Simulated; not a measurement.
Structure search for Zr3SiW

All numbers below come from an electronic-structure code, DFT PBE, scalar-relativistic, plane waves, PAW. All cells share a 420 eV cutoff and Γ-centred k meshes spaced at most about 0.3 Å⁻¹ (about 0.25 or finer for metals, 2π included). No spin polarisation.

The zero of energy is the elements' standard structures at the same level; no fitted shifts are applied.

All energies are static (0 K, no zero-point motion). Only the structures computed here compete, so a lower one can exist. Spin–orbit coupling, which can matter for W, is left out.

Invented guesses were relaxed alike, and ends that match in structure were merged. ΔE counts from the first row. Coordination counts W or Zr atoms around Si (for each partner element, those within 1.25 times its shortest distance or 1.15 times the sum of covalent radii, where it is the nearest in units of that sum or under 1.3; the shortest distance is added where it is long for a bond). The ends were matched against large subsets of the Crystallography Open Database and the Materials Project, so a missing match doesn't prove that a structure is unreported.

```tsv
#	reached from	type and space group	atoms	Å³/atom	coordination	ΔE (meV/atom)	gap on mesh (eV)	in databases
1	a relaxed cell, shaken at random and relaxed again	I4mm (No. 107)	5	19.1	Si 10	0	0.00	no match
2	random cell	P4/mmm (No. 123)	5	21.9	Si 8	548	0.00	no match
3	TiPbO3 type (Pmmm), changed on relaxing	antiperovskite, Pm-3m (No. 221)	5	22.9	Si 6	907	0.00	no match
4	FeBiO3 type (R-3m)	R-3m (No. 166)	5	25.4	Si 6	1143	0.00	no match
5	RbCuBr3 type (Pm-3m)	antiperovskite, Pm-3m (No. 221)	5	25.3	Si 12 from 3.6 Å	1169	0.00	no match
```

The lowest: Space group I4mm (No. 107), tetragonal, a = 3.476 Å, c = 15.839 Å. Around Zr on its first site lie 4 W at 2.92 Å, 5 Zr at 3.08–3.16 Å, 1 Si at 3.30 Å and 4 Zr at 3.48 Å; Zr on its second site is surrounded by 4 Si at 2.86 Å, 1 Zr at 2.91 Å, 4 W at 2.92 Å, 1 Zr at 3.16 Å and 4 Zr at 3.48 Å; Zr on its third site has 4 Si at 2.85 Å, 5 Zr at 2.91–3.08 Å, 1 W at 3.43 Å and 4 Zr at 3.48 Å; Si is surrounded by 8 Zr at 2.85–2.86 Å, 1 W at 3.04 Å, 1 Zr at 3.30 Å and 4 Si at 3.48 Å; around W lie 8 Zr at 2.92 Å, 1 Si at 3.04 Å, 1 Zr at 3.43 Å and 4 W at 3.48 Å. Its energy over the elements is −0.22 eV/atom. Whether it is stable depends on the other phases of the system, which aren't compared here. An observed structure of this formula, if there is one, may be missing.

```
CELL_PARAMETERS angstrom
-1.73816 1.73816 7.91968
1.73816 -1.73816 7.91968
1.73816 1.73816 -7.91968
ATOMIC_POSITIONS crystal
Zr 0.30382 0.30382 0.00000
Zr 0.50321 0.50321 0.00000
Zr 0.68697 0.68697 0.00000
Si 0.09568 0.09568 0.00000
W 0.90375 0.90375 0.00000
```

The second: Space group P4/mmm (No. 123), tetragonal, a = 3.736 Å, c = 7.854 Å. Zr on a site of symmetry 4/mmm is surrounded by 4 W at 2.64 Å and 12 Zr at 3.68–3.74 Å; Zr on a site of symmetry 4mm is surrounded by 1 W at 2.56 Å, 1 Zr at 2.74 Å, 4 Si at 2.98 Å and 8 Zr at 3.68–3.74 Å; around Si lie 8 Zr at 2.98 Å; W has 6 Zr at 2.56–2.64 Å. Counting W or Zr atoms around Si, the first has Si 10 and the second has Si 8. Shaken at random and relaxed again, row 2 falls into row 1, 0.55 eV/atom lower, so it is a saddle point or a shallow minimum. Cells without such a test can be saddle points. Some structure types and database cells were kept out of the candidates from the start, so a known form may be missing.
